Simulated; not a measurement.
# MoSi2-type GdSi2

Computed with an electronic-structure code (plane waves, PAW, 420 eV cutoff): PBE+U (U_eff = 6 eV on Gd 4f), scalar-relativistic, collinear spin, 8×8×8 k-mesh, Gaussian smearing of 0.05 eV. The datasets are the program's generated set soft_2.

```
Gd Si
1.0
    -1.69895    1.69895    5.07034
     1.69895   -1.69895    5.07034
     1.69895    1.69895   -5.07034
Gd Si
1 2
Direct
  0.00000 0.00000 0.00000
  0.29493 0.29493 0.00000
  0.70507 0.70507 0.00000
```

The structure was built from a prototype; whether the compound forms in it isn't claimed.

Starting moments: Gd 8.0 μB on each such atom, all parallel.

The open shells were started in several ways at this geometry:
- carried from the relaxation
- from atoms, symmetry kept, no search for lower states
- from atoms, default search
- from atoms, wider search

Q: Do they end in different states?

A: No. All 4 end within 0.5 meV/atom, with a gap of zero (metallic), spin moments Gd 7.27 μB and occupations Gd1 up: 1.00 1.00 1.00 1.00 1.00 1.00 1.00; Gd1 down: 0.00 0.00 0.00 0.00 0.00 0.01 0.01.

For elements this heavy, spin–orbit coupling would shift levels and gaps; it isn't included here. Site moments are of spin, integrated over atomic spheres. The k-mesh is coarse, so small energy differences aren't converged.

Cost: 5 of the runs behind this (inputs of 3 atoms) took 6.3 to 68 s of wall time each (median 8.6 s), on 2 threads of Arm Neoverse V1. Launch command: `dft run input.yaml --threads 2 --pin off --max-ram 2662MiB --backend cpu --events-out ev --progress --plain --runs-dir out`. The hosts were shared, so the times are rough. The program was a development build.
